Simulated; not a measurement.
# Two states of VF$_{2}$

```yaml
crystal:
  lattice:
    - [4.95599, 0.00000, 0.00000]
    - [0.00000, 4.95599, 0.00000]
    - [0.00000, 0.00000, 3.25783]
  atoms:
    - { symbol: V, position: [0.00000, 0.00000, 0.00000] }
    - { symbol: V, position: [0.50000, 0.50000, 0.50000] }
    - { symbol: F, position: [0.30400, 0.30400, 0.00000] }
    - { symbol: F, position: [0.69600, 0.69600, 0.00000] }
    - { symbol: F, position: [0.80400, 0.19600, 0.50000] }
    - { symbol: F, position: [0.19600, 0.80400, 0.50000] }
```

Level: PBE, with U_eff = 5.97 eV on V d (all-electron-ortho-atomic projectors); 420 eV; 5×5×7 Γ-centred mesh; fermi-dirac occupations (width 0.0143 eV); the program, fixed geometry.

State A: V1 up, V2 up (collinear spin). State B: V1 down, V2 up (collinear spin).

Task: Compare the two self-consistent states.

Result: They are level within 1 meV an atom.

```
state  free energy (meV/atom)  largest moment in a small sphere (μB)  net moment (μB/cell)  gap on mesh (eV)  pressure (GPa)  largest force (eV/Å)
    A                     0.5                                   2.33                  6.00              3.27             2.1                  0.00
    B                     0.0                                   2.32                  0.00              4.25             2.1                  0.00
```

Origin: a known structure type with other elements, at an estimated volume, so it need not be a known compound. Caveats: an odd or shifted mesh can miss the band edges, so this level's true gap may be smaller.

Of two timed runs behind this (inputs of 6 atoms), the shorter needed 36 s of wall time and the longer 78 s, on one thread (processor not recorded). The program was a development build.
